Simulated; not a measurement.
Recipe of this trial structure of GaN: 4-connected net, two elements alternating (P1, No. 1). The dimensions are guesses.

Space group P1 (No. 1). a = 3.202 Å, b = 3.202 Å, c = 3.326 Å, α = 96.34°, β = 96.34°, γ = 100.96°
```json
{"atom": "Ga", "site": "1a", "symmetry": "1", "x": "0.9605", "y": "0.0395", "z": "0.5000"}
{"atom": "Ga", "site": "1a", "symmetry": "1", "x": "0.4634", "y": "0.6352", "z": "0.9157"}
{"atom": "N", "site": "1a", "symmetry": "1", "x": "0.0395", "y": "0.9605", "z": "0.0000"}
{"atom": "N", "site": "1a", "symmetry": "1", "x": "0.6352", "y": "0.4634", "z": "0.4157"}
```

Computed with DFT PBE, scalar-relativistic, plane waves, PAW. Cutoff 420 eV, Gaussian smearing, Γ-centred meshes. Cell and atoms relax first on a coarse mesh and then on a converged one. In between, the cell is made exact in the group found at 0.06 Å. The steps can't lower the symmetry of their start. No spin polarisation.

A guess keeps its type if space group and coordination stay and the shape of the cell changes little (axis ratios within about 15 %, angles within 6°); the volume may change.

**Question.** Does this structure survive the relaxation?

**Answer.** It doesn't keep its type. The symmetry goes from P1 (No. 1) to F-43m (No. 216), and the primitive cell from 4 to 2 atoms. The end has the zinc blende type. The volume per atom grows by 42.6 %, from 8.2 to 11.8 Å³. The shortest distance goes from 1.71 Å (Ga–N) to 1.97 Å (Ga–N). Counting neighbours within 15 % of an atom's shortest distance, the start has Ga 4, N 4 and the end Ga 4, N 4. In detail, at the end Ga has 4 N at 1.97 Å; N has 4 Ga at 1.97 Å.

Space group F-43m (No. 216). a = 4.548 Å, b = 4.548 Å, c = 4.548 Å, α = 90.00°, β = 90.00°, γ = 90.00°
```json
{"atom": "Ga", "site": "4c", "symmetry": "-43m", "x": "0.2500", "y": "0.2500", "z": "0.2500"}
{"atom": "N", "site": "4a", "symmetry": "-43m", "x": "0.0000", "y": "0.0000", "z": "0.0000"}
```

The zero of energy is the elements' standard structures at the same level (N₂ as a molecule); no fitted shifts are applied.

**Question.** At what energy does it end?

**Answer.** −0.437 eV/atom. Whether it is stable depends on the other phases of the system, which aren't compared here.

The last run used a 10×10×10 mesh for its 2-atom cell and Gaussian smearing of 0.02 eV. A structure relaxed within its symmetry needn't be a true minimum.

Wall times, where recorded: PBE single point (4 atoms), 6.6 s; PBE cell relaxation (2 runs, 2 to 4 atoms), 3.4 s to 3.8 min each. They ran on one thread of Arm Neoverse V2. Launch command: `dft run input.yaml --threads 1 --pin off --max-ram 2560MiB --backend cpu --events-out ev --progress --plain --runs-dir out`. The times give a sense of scale, and aren't a controlled comparison. The hosts were shared with other jobs. The program was a development build.
